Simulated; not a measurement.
Method: DFT PBE, scalar-relativistic, plane waves, PAW. All cells share a 420 eV cutoff and Γ-centred k meshes spaced at most about 0.3 Å⁻¹ (about 0.25 or finer for metals, 2π included). Spin is collinear.

All energies are static (0 K, no zero-point motion).

Compare these two cells of LuPd₂O₂, each relaxed at this level.

A. (parallel moments up to 0.4 μB)

```
Lu Pd O
1.0
    -1.59279    2.84044    3.99676
     1.59279   -2.84044    3.99676
     1.59279    2.84044   -3.99676
Lu Pd O
1 2 2
Direct
  0.00000 0.00000 0.00000
  0.32404 0.82404 0.50000
  0.67596 0.17596 0.50000
  0.74038 0.50000 0.24038
  0.25962 0.50000 0.75962
```

B. (parallel moments up to 0.5 μB)

```
Lu Pd O
1.0
     3.31120    0.00000    0.00000
    -1.65560    2.86758    0.00000
     0.00000    0.00000    7.68658
Lu Pd O
1 2 2
Direct
  0.00000 0.00000 0.00000
  0.66667 0.33333 0.61704
  0.33333 0.66667 0.38296
  0.66667 0.33333 0.14621
  0.33333 0.66667 0.85379
```

Question: Which is lower in energy, and by how much?

Answer: B is lower, by 0.48 eV/atom. A has space group Immm (No. 71), 14.5 Å³/atom and no gap on its mesh; B has space group P-3m1 (No. 164), 14.6 Å³/atom and no gap. Counting O atoms around Lu and Pd (those within 1.25 times the shortest such distance or 1.15 times the sum of covalent radii; a plus sign parts nearer from farther groups; the shortest distance is added where it is long for a bond), A has Lu 4, Pd 4+2 from 2.5 Å and B has Lu 6, Pd 3 from 2.6 Å. In A, Lu has 4 O at 2.17 Å, 8 Pd at 3.04–3.17 Å and 2 Lu at 3.19 Å; Pd has 4 O at 2.53 Å, 1 Pd at 2.81 Å, 2 O at 2.98 Å, 4 Lu at 3.04–3.17 Å and 2 Pd at 3.19 Å; O is surrounded by 2 Lu at 2.17 Å and 4 Pd at 2.53 Å. In B, Lu has 6 O at 2.22 Å, 6 Lu at 3.31 Å and 6 Pd at 3.51 Å; around Pd lie 3 Pd at 2.63 Å, 3 O at 2.64 Å, 6 Pd at 3.31 Å and 3 Lu at 3.51 Å; around O lie 3 Lu at 2.22 Å and 3 Pd at 2.64 Å. Both come from invented guesses.

The magnetic state reached may not be the lowest. Cells relaxed within their symmetry can be saddle points. Some types were kept out of the candidates beforehand, so the set may lack a known form.
